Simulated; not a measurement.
These are results of an electronic-structure code, DFT PBE, scalar-relativistic, plane waves, PAW, not measurements. Settings: cutoff 420 eV, Γ-centred meshes spaced at most about 0.3 Å⁻¹, and about 0.25 Å⁻¹ or finer for metals (2π included), Gaussian smearing. Spin is collinear in cells that carry moments; the others ran without spin or lost their moments.

All energies are static (0 K, no zero-point motion).

Two forms of Ti3WN4 were relaxed alike.

A. (no moments) Space group P-6m2 (No. 187), hexagonal, a = 5.767 Å, c = 2.750 Å. Around Ti lie 6 N at 2.12–2.18 Å, 6 Ti at 2.75–2.96 Å and 2 W at 2.88 Å; W is surrounded by 6 N at 2.15 Å, 2 W at 2.75 Å and 6 Ti at 2.88 Å; N on a site of symmetry mm2 has 2 W at 2.15 Å and 4 Ti at 2.18 Å; around N on a site of symmetry -6m2 lie 6 Ti at 2.12 Å.

B. (parallel moments up to 0.2 μB) Space group P-6m2 (No. 187), hexagonal, a = 2.883 Å, c = 11.046 Å. Ti on a site of symmetry 3m has 6 N at 2.12–2.24 Å, 1 Ti at 2.68 Å, 1 W at 2.84 Å and 6 Ti at 2.88 Å; Ti on a site of symmetry -6m2 is surrounded by 6 N at 2.16 Å, 2 Ti at 2.68 Å and 6 Ti at 2.88 Å; W has 6 N at 2.14 Å, 2 Ti at 2.84 Å and 6 W at 2.88 Å; around N on its first site lie 6 Ti at 2.12–2.16 Å; N on its second site is surrounded by 3 W at 2.14 Å and 3 Ti at 2.24 Å.

Task: Which arrangement of the elements on these sites is preferred, and by what margin?

Result: They are level within the accuracy (5 meV/atom apart, with A the lower in these runs). The two share one framework of sites and differ in which element sits where. A has Ti and W ordered on tungsten carbide sites, space group P-6m2 (No. 187), 9.9 Å³/atom and no gap on its mesh; B has Ti and W ordered on tungsten carbide sites, space group P-6m2 (No. 187), 9.9 Å³/atom and no gap. Counting N atoms around Ti and W (those within 1.25 times the shortest such distance or 1.15 times the sum of covalent radii), A and B both have Ti 6, W 6. Their magnetic states differ too. Both come from invented guesses. The lowest form computed isn't among them: it has Ti and W ordered on rock salt sites, space group I4/mmm (No. 139), 9.7 Å³/atom and lies 76 meV/atom below the best shown.

For metals, differences of a few meV/atom aren't resolved. Spin–orbit coupling, which can matter for W, is left out. Another magnetic order may lie lower. Cells relaxed within their symmetry can be saddle points.
